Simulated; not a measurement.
Relaxed free-standing sheet of GdGe₂:

```
CELL_PARAMETERS angstrom
3.94491 0.00000 0.00000
-1.97246 3.41639 0.00000
0.00000 0.00000 30.00000
ATOMIC_POSITIONS crystal
Gd 0.00000 0.00000 0.57383
Ge 0.33333 0.66667 0.51576
Ge 0.66667 0.33333 0.47708
```

The calculation used DFT PBE+U+D3(BJ), scalar-relativistic, plane waves, PAW. Plane waves to 420 eV, a k mesh through Γ of 12×12×1 on the computed 3-atom cell and Gaussian smearing (0.01 eV); U_eff Gd 6.00 eV on the f shells (Löwdin-orthogonalised atomic orbitals); collinear spin with starting moments 8.0 0.0 0.0 μB. The sheet is isolated along c (Coulomb cut-off).

| Item | Value |
| --- | --- |
| Band gap on the sampled k points | 0.17 eV |
| Least direct gap | 0.38 eV |
| Ionisation potential from the Kohn-Sham band edge | 3.43 eV (top face), 4.29 eV (bottom face) |
| Electron affinity from the Kohn-Sham band edge | 3.26 eV (top face), 4.13 eV (bottom face) |
| Moment | 8.00 μB per cell |
| Bader charges (e) | Gd1 0.87, Ge2 -0.97, Ge3 0.10 |

The state reached may not be the lowest one. Spin-orbit coupling is left out, which matters for the bands of heavy elements. The sheet is a generated trial structure of the MX2ene type, which may not exist. Gaps are read on the k points sampled, so a band crossing between them can be missed.

Time and hardware: the PBE+U+D3(BJ) single point behind this (3 atoms in its input) took 1.9 min of wall time on 4 threads of Arm Neoverse V1, with a peak memory of 1.8 GiB. The command was `dft run input.yaml --threads 4 --pin off --max-ram 10240MiB --backend cpu --events-out ev --progress --plain --runs-dir out`. The host was shared, and the program was a development build.
